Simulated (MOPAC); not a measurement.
Settings test, MOPAC on SnC

Simulated with MOPAC 23.2.5. This is a test of settings. The cell was built from a prototype and was relaxed with r2SCAN in plane waves (unnamed code). It may be hypothetical. It is a single sheet, repeated along a and b, with vacuum along c. All runs are without spin polarisation.

The sheet's in-plane cell has a = 3.571 Å, b = 3.571 Å (γ = 120.0°), and its outermost atoms lie 0.00 Å apart along the normal. Around Sn lie 3 C at 2.06 Å; around C lie 3 Sn at 2.06 Å.

The base run uses PM7 on a cluster of 18 atoms.

```
PM7 1SCF GRADIENTS AUX(PRECISION=6) THREADS=1
crystal as a cluster of 3x3x1 conventional cells

Sn 0.000000 1 2.061684 1 8.199230 1
C 1.785471 1 1.030842 1 8.200770 1
Sn -1.785471 1 5.154210 1 8.199230 1
C 0.000000 1 4.123368 1 8.200770 1
Sn -3.570941 1 8.246736 1 8.199230 1
C -1.785471 1 7.215894 1 8.200770 1
Sn 3.570941 1 2.061684 1 8.199230 1
C 5.356412 1 1.030842 1 8.200770 1
Sn 1.785471 1 5.154210 1 8.199230 1
C 3.570941 1 4.123368 1 8.200770 1
Sn 0.000000 1 8.246736 1 8.199230 1
C 1.785471 1 7.215894 1 8.200770 1
Sn 7.141883 1 2.061684 1 8.199230 1
C 8.927353 1 1.030842 1 8.200770 1
Sn 5.356412 1 5.154210 1 8.199230 1
C 7.141883 1 4.123368 1 8.200770 1
Sn 3.570941 1 8.246736 1 8.199230 1
C 5.356412 1 7.215894 1 8.200770 1
Tv 10.712824 1 -0.000000 1 0.000000 1
Tv -5.356412 1 9.277578 1 0.000000 1
```

Command: `mopac run.mop`. It took 0.18 s on 1 thread of Arm Neoverse V1 (shared host), peak memory 0.015 GiB.

It converged with a gap of 7.76 eV. MOPAC's gap is a Hartree-Fock orbital gap, usually far wider than a measured one, and its energy is the heat of formation.

Each further run moved one setting: method (Hamiltonian); CUTOFP (reach of the lattice sums in Å); SCFCRT (SCF criterion); cluster (size of the cluster in conventional cells). Changes are from the base run, which isn't itself converged in every setting; energies of another Hamiltonian, functional, basis or charge aren't compared.

```csv
setting,how it ended,gap change (eV),energy change (meV/atom),time (s)
method = PM6-D3H4,converged,-0.02,–,0.35
CUTOFP = 40,converged,0.00,-1.0,0.19
method = PM6-ORG,refused,–,–,0.05
method = PM3,converged,-2.59,–,0.54
SCFCRT = 1e-2 (poor on purpose),converged,0.02,0.2,0.16
cluster = 1x1x1 (poor on purpose),converged,1.96,4723.4,0.06
cluster = 4x4x1,converged,0.88,8.1,0.43
```

With method = PM6-ORG nothing was computed: the Hamiltonian has no parameters for an element here.

The end of the log, shortened, for method = PM6-ORG:

```
    T1 =    10.7128240     -0.0000000      0.0000000
    T2 =    -5.3564120      9.2775780      0.0000000
          CARTESIAN COORDINATES
    NO.       ATOM           X           Y           Z
          DATA ARE NOT AVAILABLE FOR ELEMENT NO. 50
          Parameters for some elements are missing
           Empirical Formula: C9 Sn9  =    18 atoms
 *     Error and normal termination messages reported in this calculation     *
 * Parameters for some elements are missing                                   *
 * JOB ENDED NORMALLY                                                         *
 TOTAL JOB TIME:             0.00 SECONDS
 == MOPAC DONE ==
```

Spin-orbit coupling is left out, which matters wherever the heavy atoms make up the band edges.
